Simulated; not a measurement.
The calculation used an electronic-structure code, DFT PBE, scalar-relativistic, plane waves, PAW. All cells share a 420 eV cutoff and Γ-centred k meshes spaced at most about 0.3 Å⁻¹ (about 0.25 or finer for metals, 2π included). No spin polarisation.

Each guess is relaxed in cell and atoms at zero pressure, on a coarse mesh first where it starts far from rest and then on a converged one. The steps can't lower the symmetry of the start, but it can rise. Energies are static (0 K, no zero-point motion).

Two unrelaxed guesses for Li₇As:

A.

```cif
data_structure
_symmetry_space_group_name_H-M 'Fm-3m'
_symmetry_Int_Tables_number 225
_cell_length_a 7.7415
_cell_length_b 7.7415
_cell_length_c 7.7415
_cell_angle_alpha 90.000
_cell_angle_beta 90.000
_cell_angle_gamma 90.000
_cell_volume 463.95
loop_
_atom_site_label
_atom_site_type_symbol
_atom_site_symmetry_multiplicity
_atom_site_Wyckoff_symbol
_atom_site_fract_x
_atom_site_fract_y
_atom_site_fract_z
_atom_site_occupancy
Li1 Li 24 e 0.74751 0.00000 0.00000 1
Li2 Li 4 a 0.00000 0.00000 0.00000 1
As1 As 4 b 0.50000 0.00000 0.00000 1
```

B.

```cif
data_structure
_symmetry_space_group_name_H-M 'Fm-3m'
_symmetry_Int_Tables_number 225
_cell_length_a 7.3827
_cell_length_b 7.3827
_cell_length_c 7.3827
_cell_angle_alpha 90.000
_cell_angle_beta 90.000
_cell_angle_gamma 90.000
_cell_volume 402.39
loop_
_atom_site_label
_atom_site_type_symbol
_atom_site_symmetry_multiplicity
_atom_site_Wyckoff_symbol
_atom_site_fract_x
_atom_site_fract_y
_atom_site_fract_z
_atom_site_occupancy
Li1 Li 24 d 0.00000 0.75000 0.75000 1
Li2 Li 4 a 0.00000 0.00000 0.00000 1
As1 As 4 b 0.50000 0.00000 0.00000 1
```

Task: Do they relax into the same structure? If not, which is lower?

Result: No. B ends lower, by 239 meV/atom. A: Fm-3m at 14.5 Å³/atom → Fm-3m at 35.4 Å³/atom; B: Fm-3m at 12.6 Å³/atom → Fm-3m at 17.2 Å³/atom. Counting Li atoms around As (those within 1.25 times the shortest such distance or 1.15 times the sum of covalent radii), the end of A has As 6 and the end of B has As 12. End of A. Conventional cell: a = 10.427 Å. Li on a site of symmetry 4mm has 1 As at 2.41 Å and 1 Li at 2.80 Å; Li on a site of symmetry m-3m has 6 Li at 2.80 Å; As has 6 Li at 2.41 Å. End of B. Conventional cell: a = 8.194 Å. Li on a site of symmetry mmm is surrounded by 10 Li at 2.90 Å and 2 As at 2.90 Å; Li on a site of symmetry m-3m is surrounded by 12 Li at 2.90 Å; As has 12 Li at 2.90 Å.

Ends held by symmetry can be saddle points.
